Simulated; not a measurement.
# MoSi2-type RaBr₂

The computed numbers are results of PBE, scalar-relativistic (no spin polarisation) in a plane-wave PAW code at 600 eV, Γ-centred 8×8×8 mesh, 0.05 eV Gaussian smearing. The datasets are the program's generated set soft_2.

```
Ra Br
1.0
    -2.22350    2.22350    5.33447
     2.22350   -2.22350    5.33447
     2.22350    2.22350   -5.33447
Ra Br
1 2
Direct
  0.00000 0.00000 0.00000
  0.34247 0.34247 0.00000
  0.65753 0.65753 0.00000
```

The cell came from substitution into a structure type; whether the compound takes it is for experiment to say.

The geometry was relaxed with PBE and stays fixed; the gap of the first row includes a band path, the others are on their meshes. A negative pressure means that the level wants a smaller cell.

```json
{"level": "PBE", "k-mesh": "8×8×8", "gap (eV)": "2.84", "P (GPa)": "0.0", "rough cost (core-min)": "–"}
{"level": "r²SCAN", "k-mesh": "8×8×8", "gap (eV)": "3.25", "P (GPa)": "-0.5", "rough cost (core-min)": "0.5"}
{"level": "PBEsol", "k-mesh": "8×8×8", "gap (eV)": "2.72", "P (GPa)": "-2.0", "rough cost (core-min)": "0.27"}
{"level": "LDA", "k-mesh": "8×8×8", "gap (eV)": "2.63", "P (GPa)": "-3.3", "rough cost (core-min)": "0.26"}
```

Question: Give the gap and the pressure for PBE with spin–orbit coupling (8×8×8).

Answer: Gap 2.73 eV, pressure -0.1 GPa; cost of the order of 110 core-seconds.

**Why the levels differ.**

The pressures rise from LDA over PBEsol to PBE. The gradient terms favour an uneven density and so weaken the binding; PBEsol's are smaller than PBE's, and LDA has none.

Spin–orbit coupling narrows the gap on the mesh by 0.10 eV: it mixes and splits the levels near the band edges, and the outer parts move into the gap.

Kohn–Sham gaps of semilocal functionals lie under measured ones, often by a third or more.

Pressures are a third of the stress tensor's trace; costs are rough, on shared cores.

Hardware for the timed run behind this: 2 threads of Intel Xeon Platinum 8259CL (Skylake/Cascade Lake). The host was shared, and the program was a development build.
